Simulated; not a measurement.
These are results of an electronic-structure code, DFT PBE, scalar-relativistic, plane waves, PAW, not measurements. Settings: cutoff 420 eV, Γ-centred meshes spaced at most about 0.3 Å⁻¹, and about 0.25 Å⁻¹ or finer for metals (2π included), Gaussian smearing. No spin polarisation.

These are static total energies at zero pressure.

Two relaxed structures of AlGeSbH2:

1.

```cif
data_structure
_symmetry_space_group_name_H-M 'C2/m'
_symmetry_Int_Tables_number 12
_cell_length_a 14.7898
_cell_length_b 3.4635
_cell_length_c 8.9547
_cell_angle_alpha 90.000
_cell_angle_beta 116.989
_cell_angle_gamma 90.000
_cell_volume 408.75
loop_
_atom_site_label
_atom_site_type_symbol
_atom_site_symmetry_multiplicity
_atom_site_Wyckoff_symbol
_atom_site_fract_x
_atom_site_fract_y
_atom_site_fract_z
_atom_site_occupancy
Al1 Al 4 i 0.96332 0.00000 0.83596 1
Ge1 Ge 4 i 0.82544 0.00000 0.53161 1
Sb1 Sb 4 i 0.90042 0.50000 0.36352 1
H1 H 4 i 0.41680 0.50000 0.98392 1
H2 H 4 i 0.02474 0.50000 0.15686 1
```

2.

```cif
data_structure
_symmetry_space_group_name_H-M 'Pmm2'
_symmetry_Int_Tables_number 25
_cell_length_a 4.0548
_cell_length_b 4.2701
_cell_length_c 6.2492
_cell_angle_alpha 90.000
_cell_angle_beta 90.000
_cell_angle_gamma 90.000
_cell_volume 108.20
loop_
_atom_site_label
_atom_site_type_symbol
_atom_site_symmetry_multiplicity
_atom_site_Wyckoff_symbol
_atom_site_fract_x
_atom_site_fract_y
_atom_site_fract_z
_atom_site_occupancy
Al1 Al 1 d 0.50000 0.50000 0.69271 1
Ge1 Ge 1 a 0.00000 0.00000 0.73740 1
Sb1 Sb 1 c 0.50000 0.00000 0.41681 1
H1 H 1 b 0.00000 0.50000 0.70386 1
H2 H 1 d 0.50000 0.50000 0.94923 1
```

Question: Which would you expect to be lower, and how large is the difference?

Answer: Cell 1 is lower, by 81 meV/atom. Cell 1 has space group C2/m (No. 12), 20.4 Å³/atom and no gap on its mesh; cell 2 has space group Pmm2 (No. 25), 21.6 Å³/atom and a gap of 0.20 eV. The shortest distance is 1.74 Å (Al–H) in cell 1 and 1.60 Å (Al–H) in cell 2. Cell 1 holds Sb–Sb pairs (shortest 2.85 Å); in cell 2 the shortest Sb–Sb distance is 4.05 Å. Even the lower one lies +0.16 eV/atom against the reference forms of the elements (uncorrected), so neither is stable at this level. In cell 1, around Al lie 4 H at 1.74–1.77 Å and 1 Ge at 2.56 Å; Ge is surrounded by 1 Al at 2.56 Å, 2 Ge at 2.67 Å and 2 Sb at 2.83 Å; Sb is surrounded by 2 Ge at 2.83 Å, 1 Sb at 2.85 Å and 1 H at 3.15 Å; H on its first site is surrounded by 2 Al at 1.75–1.77 Å; 1 more site not described. In cell 2, Al has 1 H at 1.60 Å, 2 H at 2.03 Å and 2 Sb at 2.74 Å; Ge has 2 H at 2.15 Å and 2 Sb at 2.85 Å; around Sb lie 2 Al at 2.74 Å and 2 Ge at 2.85 Å; H on its first site has 2 Al at 2.03 Å, 2 Ge at 2.15 Å and 2 H at 2.54 Å; 1 more site not described. Both come from invented guesses. The lowest form computed isn't among them: it has space group Cmcm (No. 63), 18.0 Å³/atom and lies 34 meV/atom below the best shown.

No dispersion correction is applied, so the spacing and binding between layers, chains or molecules are poorly described (Pmm2), and this can change margins and order among such cells. Spin–orbit coupling, which can matter for Sb, is left out. Kohn–Sham gaps at this level usually fall short of measured ones. The missing spin–orbit coupling can work the other way here. With hydrogen, zero-point motion can shift such differences by 10 meV/atom or more. Cells relaxed within their symmetry can be saddle points. Some candidate types were left out of the draw beforehand, so a known form may be missing.
